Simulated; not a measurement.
# In2S3: the cost of one run

Computed with an electronic-structure code (DFT PBE, scalar-relativistic, plane waves, PAW, unless a step's input says otherwise).

2 further runs of the same task are left out: 1 that didn't finish, 1 set aside as unsound or not needed.

## Step 1: Starting point

Symmetry: P6/mmm, No. 191, hexagonal system. The conventional cell has a = 6.576 Å, b = 6.576 Å, c = 3.431 Å, α = 90.00°, β = 90.00°, γ = 120.00°. In (site symmetry -6m2) is surrounded by 6 S at 2.56 Å. S (site symmetry mmm) is surrounded by 4 In at 2.56 Å.

Structure file:

```cif
data_structure
_symmetry_space_group_name_H-M 'P 1'
_symmetry_Int_Tables_number 1
_cell_length_a 6.5762
_cell_length_b 6.5762
_cell_length_c 3.4315
_cell_angle_alpha 90.000
_cell_angle_beta 90.000
_cell_angle_gamma 120.000
_cell_volume 128.52
loop_
_atom_site_label
_atom_site_type_symbol
_atom_site_fract_x
_atom_site_fract_y
_atom_site_fract_z
_atom_site_occupancy
In1 In 0.33333 0.66667 0.50000 1
In2 In 0.66667 0.33333 0.50000 1
S1 S 0.50000 0.50000 0.00000 1
S2 S 0.00000 0.50000 0.00000 1
S3 S 0.50000 0.00000 0.00000 1
```

The cell is invented: 4-, 6-connected net, the two elements on its two kinds of vertex (P6/mmm, No. 191). Its size is a rough estimate.

## Step 2: Probe: one point on a coarse mesh

Contents of input.yaml:

```yaml
crystal:
  lattice:
    - [6.57622177, 0.0, 0.0]
    - [-3.28811089, 5.69517512, 0.0]
    - [0.0, 0.0, 3.43148427]
  atoms:
    - { symbol: In, position: [0.33333333, 0.66666667, 0.5] }
    - { symbol: In, position: [0.66666667, 0.33333333, 0.5] }
    - { symbol: S, position: [0.5, 0.5, 0.0] }
    - { symbol: S, position: [0.0, 0.5, 0.0] }
    - { symbol: S, position: [0.5, 0.0, 0.0] }
basis:
  ecutwfc: 420
kpoints:
  mp_grid: { grid: [3, 3, 6] }
hamiltonian:
  xc: pbe
scf:
  occupations: { method: gaussian, width: 0.1 }
  lower_state_search: "off"
output:
  forces: true
  stress: true
  eigenvalues: true
```

On the command line:

```console
$ dft run input.yaml --threads 1 --pin off --max-ram 2048MiB --backend cpu --events-out ev --progress --plain --runs-dir out
```

Q: Estimate wall time and peak memory on 1 thread of AMD EPYC 7R43 (Zen 3), shared host.

About 2.9 s, with a peak of 0.39 GiB.
